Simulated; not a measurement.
# Structure search for Al5As

All numbers below come from an electronic-structure code, DFT PBE, scalar-relativistic, plane waves, PAW. Settings: cutoff 420 eV, Γ-centred meshes spaced at most about 0.3 Å⁻¹, and about 0.25 Å⁻¹ or finer for metals (2π included), Gaussian smearing. No spin polarisation.

Energies over the elements count from the elements' standard structures at the same level, with no fitted energy shifts.

All energies are static (0 K, no zero-point motion). Larger cells and other orderings weren't all tried, so the list isn't exhaustive. For metals, differences of a few meV/atom aren't resolved. The reference form of As is held partly by dispersion forces, which this level lacks.

Invented guesses were relaxed alike, and ends that match in structure were merged. ΔE counts from the first row. Coordination counts Al atoms around As (those within 1.25 times the shortest such distance or 1.15 times the sum of covalent radii, 1.27 where that leaves under three; a plus sign parts nearer from farther groups; the shortest distance is added where it exceeds 1.18 times the sum of covalent radii; a slash parts the counts of unlike sites). The ends were matched against large subsets of the Crystallography Open Database and the Materials Project, so a missing match doesn't prove that a structure is unreported.

| # | reached from | type and space group | atoms | Å³/atom | coordination | ΔE (meV/atom) | gap on mesh (eV) | in databases |
| --- | --- | --- | --- | --- | --- | --- | --- | --- |
| 1 | a cell proposed by chemical analogy | Pmm2 (No. 25) | 12 | 19.3 | As 4/6 | 0 | 0.00 | no match |
| 2 | a cell proposed by chemical analogy | P6_322 (No. 182) | 12 | 17.0 | As 12 from 2.9 Å | 91 | 0.00 | no match |
| 3 | HfPd5 type (Cmmm) | Cmmm (No. 65) | 6 | 17.1 | As 12 from 2.8 Å | 95 | 0.00 | no match |
| 4 | a cell proposed by chemical analogy | P-3m1 (No. 164) | 6 | 17.0 | As 6 from 3.0 Å | 100 | 0.00 | no match |
| 5 | Mg5Hg type (C2) | C2 (No. 5) | 6 | 17.2 | As 12 | 106 | 0.00 | no match |
| 6 | TmMg5 type (Amm2) | Amm2 (No. 38) | 6 | 17.1 | As 10 from 2.8 Å | 108 | 0.00 | no match |
| 7 | random cell | P6/mmm (No. 191) | 6 | 17.9 | As 2+12 | 223 | 0.00 | no match |
| 8 | TmCu5 type (F-43m) | F-43m (No. 216) | 6 | 17.8 | As 16 from 3.1 Å | 264 | 0.00 | no match |
| 9 | KAu5 type (P6/mmm) | CaCu5, P6/mmm (No. 191) | 6 | 18.8 | As 6+12 from 3.1 Å | 314 | 0.00 | no match |
| 10 | random cell | P-6m2 (No. 187) | 6 | 27.9 | As 3 | 609 | 0.00 | no match |
| 11 | random cell | P4/mmm (No. 123) | 6 | 26.5 | As 4 | 681 | 0.00 | no match |
| 12 | random cell | F-43m (No. 216) | 6 | 32.2 | As 4 | 685 | 0.00 | no match |
| 13 | random cell | P6/mmm (No. 191) | 6 | 33.9 | As 8 | 820 | 0.00 | no match |

The lowest: Space group Pmm2 (No. 25), orthorhombic, a = 3.997 Å, b = 4.034 Å, c = 14.370 Å. Al on its first site has 2 As at 2.52 Å and 4 Al at 2.72–2.82 Å; Al on its second site has 4 As at 2.47–2.54 Å, 1 Al at 3.55 Å, 8 Al at 4.00–4.10 Å and 4 Al at 4.35 Å; Al on its third site has 8 Al at 2.71–2.85 Å and 2 As at 2.81 Å; Al on its fourth site has 2 As at 2.65 Å and 8 Al at 2.85–2.98 Å; around As on its first site lie 4 Al at 2.47–2.52 Å; 7 more sites not described. Its energy over the elements is −0.02 eV/atom. The formation energy is too near zero to say whether this cell lies below the elements. An observed structure of this formula, if there is one, may be missing.

Space group Pmm2 (No. 25). a = 3.997 Å, b = 4.034 Å, c = 14.370 Å, α = 90.00°, β = 90.00°, γ = 90.00°
```tsv
atom	site	symmetry	x	y	z
Al	1b	mm2	0.0000	0.5000	0.3179
Al	1c	mm2	0.5000	0.0000	0.1116
Al	1c	mm2	0.5000	0.0000	0.8649
Al	1b	mm2	0.0000	0.5000	0.8827
Al	1a	mm2	0.0000	0.0000	0.4452
Al	1c	mm2	0.5000	0.0000	0.5901
Al	1d	mm2	0.5000	0.5000	0.4563
Al	1b	mm2	0.0000	0.5000	0.5947
Al	1a	mm2	0.0000	0.0000	0.7301
Al	1d	mm2	0.5000	0.5000	0.7393
As	1d	mm2	0.5000	0.5000	0.2106
As	1a	mm2	0.0000	0.0000	0.0027
```

The second: Space group P6_322 (No. 182), hexagonal, a = 5.026 Å, c = 9.332 Å. Around Al on a site of symmetry 2 lie 10 Al at 2.86–2.91 Å and 2 As at 2.88 Å; Al on a site of symmetry 32 is surrounded by 9 Al at 2.86–2.90 Å and 3 As at 2.90 Å; Al on a second site of symmetry 32 has 9 Al at 2.88–2.90 Å and 3 As at 2.90 Å; As has 12 Al at 2.88–2.90 Å. Counting Al atoms around As, the first has As 4/6 and the second has As 12 from 2.9 Å. Cells relaxed within their symmetry can be saddle points. Some candidate types were left out of the draw beforehand, so a known form may be missing.
